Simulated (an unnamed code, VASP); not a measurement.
**Two plane-wave programs on SnTe**

Contents of INCAR:

```
SYSTEM = SnTe
ALGO     = Fast           ! electronic algorithm
DIPOL    = 0.5 0.5 0.500
EDIFF    = 1E-7           ! SCF threshold, eV
ENCUT    = 520            ! plane-wave cutoff, eV
GGA      = PE             ! functional
IDIPOL   = 3            
ISIF     = 2              ! what is computed and relaxed
ISMEAR   = 0              ! smearing method
IVDW     = 12             ! dispersion correction
LASPH    = .TRUE.         ! aspherical terms in the spheres
LCHARG   = .FALSE.        ! write CHGCAR
LDIPOL   = .TRUE.       
LREAL    = .FALSE.        ! projectors in reciprocal space
LWAVE    = .FALSE.        ! write WAVECAR
NBANDS   = 28             ! bands
NELM     = 100            ! most SCF steps
PREC     = Accurate       ! precision mode
SIGMA    = 0.02           ! smearing width, eV
```

The input KPOINTS:

```
k-points
0
G
  6 6 1
  0 0 0
```

POSCAR

```
SnTe
1.0
    4.6749589772      0.0000000000      0.0000000000
    0.0000000000      4.5447063525      0.0000000000
    0.0000000000      0.0000000000     30.0000000000
Sn Te
2 2
Direct
    0.0565063789      0.2500000000      0.5455381223
    0.5565063789      0.7500000000      0.4544618777
    0.5034936211      0.7500000000      0.5517689490
    0.0034936211      0.2500000000      0.4482310510
```

Input for the unnamed code:

```yaml
crystal:
  lattice:
    - [4.6749589772, 0.0, 0.0]
    - [0.0, 4.5447063525, 0.0]
    - [0.0, 0.0, 30.0]
  atoms:
    - { symbol: Sn, position: [0.0565063789, 0.25, 0.5455381223] }
    - { symbol: Sn, position: [0.5565063789, 0.75, 0.4544618777] }
    - { symbol: Te, position: [0.5034936211, 0.75, 0.551768949] }
    - { symbol: Te, position: [0.0034936211, 0.25, 0.448231051] }
  periodic: [true, true, false]
basis:
  ecutwfc: 420
kpoints:
  mp_grid: { grid: [6, 6, 1] }
  band_path:
    path:
      - [0.0, 0.0, 0.0]
      - [0.05, 0.0, 0.0]
      - [0.1, 0.0, 0.0]
      - [0.15, 0.0, 0.0]
      - [0.2, 0.0, 0.0]
      - [0.25, 0.0, 0.0]
      - [0.3, 0.0, 0.0]
      - [0.35, 0.0, 0.0]
      - [0.4, 0.0, 0.0]
      - [0.45, 0.0, 0.0]
      - [0.5, 0.0, 0.0]
      - [0.5, 0.05, 0.0]
      - [0.5, 0.1, 0.0]
      - [0.5, 0.15, 0.0]
      - [0.5, 0.2, 0.0]
      - [0.5, 0.25, 0.0]
      - [0.5, 0.3, 0.0]
      - [0.5, 0.35, 0.0]
      - [0.5, 0.4, 0.0]
      - [0.5, 0.45, 0.0]
      - [0.5, 0.5, 0.0]
      - [0.45, 0.5, 0.0]
      - [0.4, 0.5, 0.0]
      - [0.35, 0.5, 0.0]
      - [0.3, 0.5, 0.0]
      - [0.25, 0.5, 0.0]
      - [0.2, 0.5, 0.0]
      - [0.15, 0.5, 0.0]
      - [0.1, 0.5, 0.0]
      - [0.05, 0.5, 0.0]
      - [0.0, 0.5, 0.0]
      - [0.0, 0.45, 0.0]
      - [0.0, 0.4, 0.0]
      - [0.0, 0.35, 0.0]
      - [0.0, 0.3, 0.0]
      - [0.0, 0.25, 0.0]
      - [0.0, 0.2, 0.0]
      - [0.0, 0.15, 0.0]
      - [0.0, 0.1, 0.0]
      - [0.0, 0.05, 0.0]
      - [0.403646, 0.0, 0.0]
      - [0.0, 0.415365, 0.0]
    npoints: 1
hamiltonian:
  xc: pbe
  dispersion: d3bj
scf:
  occupations: { method: gaussian, width: 0.02 }
  n_extra_bands: 6
output:
  forces: true
  stress: true
  eigenvalues: true
```

Alike in both runs: task single point; functional PBE; dispersion D3(BJ); k mesh 6 × 6 × 1; occupations gaussian, width 0.02 eV; no spin polarisation.

|  | VASP | unnamed code |
| --- | --- | --- |
| version | VASP 6.6.1 | unnamed code |
| potentials or method | VASP PAW PBE potentials, release 64 (Sn_d, Te) | scalar-relativistic, plane waves, PAW |
| plane-wave cutoff (eV) | 520 | 420 |
| valence electrons in the cell | 40 | 60 |

|  | VASP | unnamed code | unnamed code less VASP |
| --- | --- | --- | --- |
| gap on the k mesh at the Fermi level (eV) | 1.32 | 1.32 | +0.007 |
| least direct gap on the mesh (eV) | 1.39 | 1.39 | +0.007 |
| rms of the force components (eV/Å) | 0.006 | 0.001 | -0.0055 |

Atom by atom the forces differ by 0.007 eV/Å (rms over components). The two sets of potentials don't hold the same shells in valence.

Caveats: spin-orbit coupling is left out, which moves the levels of the heavy elements.

Cost of the runs:

|  | unnamed code | VASP |
| --- | --- | --- |
| wall time | 34 s | not given |
| run on | 2 threads | 1 core |
| processor | Arm Neoverse V2 | Intel Xeon 6975P-C (Granite Rapids) |
| launch command | `dft run input.yaml --threads 2 --pin off --max-ram 5120MiB --backend cpu --events-out ev --progress --plain --runs-dir out` | `mpirun -np 1 vasp_std > vasp.out` |

Each time is that of a single run on a host shared with other jobs, which can slow it. A run may also have computed things that aren't shown. The unnamed code was a development build. These times show the scale of the cost.
